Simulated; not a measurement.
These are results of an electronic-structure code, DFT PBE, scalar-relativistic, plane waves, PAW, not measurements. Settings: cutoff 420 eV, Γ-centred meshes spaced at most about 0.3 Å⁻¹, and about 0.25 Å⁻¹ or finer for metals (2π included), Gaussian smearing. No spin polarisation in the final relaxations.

Each of these unrelaxed guesses is relaxed in cell and atoms within its symmetry. A guess keeps its type if space group and coordination stay and the shape of the cell changes little (axis ratios within about 15 %, angles within 6°); the volume may change.

1. Na2F

```
CELL_PARAMETERS angstrom
3.38987 0.00000 0.00000
0.00000 3.38987 0.00000
0.00000 0.00000 4.79400
ATOMIC_POSITIONS crystal
Na 0.00000 0.00000 0.00000
Na 0.50000 0.50000 0.50000
F 0.00000 0.00000 0.50000
```

2. BAs

```
CELL_PARAMETERS angstrom
3.12512 0.00000 0.00000
0.00000 4.93591 0.00000
0.00000 0.00000 4.64423
ATOMIC_POSITIONS crystal
B 0.50000 0.00000 0.90746
B 0.00000 0.50000 0.09254
As 0.00000 0.00000 0.41750
As 0.50000 0.50000 0.58250
```

Problem. Which keep their type?

Solution. Guess 1 keeps its type.

```tsv
guess	kept	start group	end group	V start (Å³/atom)	V end	b/a and c/a, end over start	nearest neighbours start	nearest neighbours end
1	yes	P4/mmm	P4/mmm	18.4	20.2	1.00, 1.11	F 6, Na 2/4	F 6, Na 2/4
2	no	Pmmn	P4/nmm	17.9	20.1	-	As 12, B 12	As 4, B 8
```

Neighbours count within 15 % of an atom's shortest distance; end groups are read at 0.02 Å (0.05 Å in metals).

No dispersion correction is applied, so the spacing and binding between layers, chains or molecules are poorly described (BAs P4/nmm). In Na2F P4/mmm an odd number of electrons in the primitive cell allows no gap without spin; a larger cell or a magnetic state could open one. Cells relaxed within their symmetry can be saddle points.

In counts of neighbours, a slash parts the counts of unlike sites.

Of two of the runs behind this (PBE cell relaxation; inputs of 3 to 4 atoms), the shorter took 25 s of wall time and the longer 3.1 min, on one thread of Arm Neoverse V1. Launch command: `dft run input.yaml --threads 1 --pin off --max-ram 2048MiB --backend cpu --events-out ev --progress --plain --runs-dir out`. The hosts were shared with other jobs. The program was a development build.
